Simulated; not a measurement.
Level of theory: DFT PBE, scalar-relativistic, plane waves, PAW. Cutoff 420 eV, Γ-centred meshes of about 0.25 Å⁻¹ or finer for metals and 0.3 Å⁻¹ for insulators (2π included), Gaussian smearing. These runs have no spin polarisation.

Temperature and zero-point effects are left out.

Two forms of Si7Mo were relaxed alike.

A.

```cif
data_structure
_symmetry_space_group_name_H-M 'P6/mmm'
_symmetry_Int_Tables_number 191
_cell_length_a 4.4235
_cell_length_b 4.4235
_cell_length_c 7.1462
_cell_angle_alpha 90.000
_cell_angle_beta 90.000
_cell_angle_gamma 120.000
_cell_volume 121.10
loop_
_atom_site_label
_atom_site_type_symbol
_atom_site_symmetry_multiplicity
_atom_site_Wyckoff_symbol
_atom_site_fract_x
_atom_site_fract_y
_atom_site_fract_z
_atom_site_occupancy
Si1 Si 2 c 0.33333 0.66667 0.00000 1
Si2 Si 4 h 0.33333 0.66667 0.66407 1
Si3 Si 1 a 0.00000 0.00000 0.00000 1
Mo1 Mo 1 b 0.00000 0.00000 0.50000 1
```

B.

```cif
data_structure
_symmetry_space_group_name_H-M 'Fm-3m'
_symmetry_Int_Tables_number 225
_cell_length_a 7.6429
_cell_length_b 7.6429
_cell_length_c 7.6429
_cell_angle_alpha 90.000
_cell_angle_beta 90.000
_cell_angle_gamma 90.000
_cell_volume 446.44
loop_
_atom_site_label
_atom_site_type_symbol
_atom_site_symmetry_multiplicity
_atom_site_Wyckoff_symbol
_atom_site_fract_x
_atom_site_fract_y
_atom_site_fract_z
_atom_site_occupancy
Si1 Si 24 d 0.00000 0.25000 0.75000 1
Si2 Si 4 b 0.50000 0.00000 0.00000 1
Mo1 Mo 4 a 0.00000 0.00000 0.00000 1
```

Problem. Which form is favoured at zero pressure, and by what margin per atom?

Solution. They are level within the accuracy (2 meV/atom apart, with B the lower in these runs). A has space group P6/mmm (No. 191), 15.1 Å³/atom and no gap on its mesh; B has Si and Mo ordered on fcc sites, space group Fm-3m (No. 225), 14.0 Å³/atom and no gap. Counting Si atoms around Mo (those within 1.25 times the shortest such distance or 1.15 times the sum of covalent radii, 1.27 where that leaves under three), A and B both have Mo 12. A holds Si–Si chains (shortest 2.35 Å); in B the shortest Si–Si distance is 2.70 Å, near bonding range too. Even the lower one lies +0.34 eV/atom against the reference forms of the elements (uncorrected), so neither is stable at this level. Both come from trial cells of a structure search, whose lowest cell (P4/mmm, 14.2 Å³/atom) lies 155 meV/atom below the lower of the two.

For metals, differences of a few meV/atom aren't resolved. Trial moments fell under 0.15 μB along the way in P6/mmm and Fm-3m; another start might hold them. Cells relaxed within their symmetry can be saddle points. Some structure types and database cells were kept out of the candidates from the start, so a known form may be missing.

Wall-clock times with 8 atoms in the input, where recorded: PBE single point (2 runs), 8.1 to 12 s each; PBE cell relaxation (3 runs), 12 to 65 s each. They ran on one thread of Intel Xeon Platinum 8488C (Sapphire Rapids). Launch command: `dft run input.yaml --threads 1 --pin off --max-ram 2560MiB --backend cpu --events-out ev --progress --plain --runs-dir out`. This isn't a like-for-like benchmark. The hosts were shared, and the program was a development build.
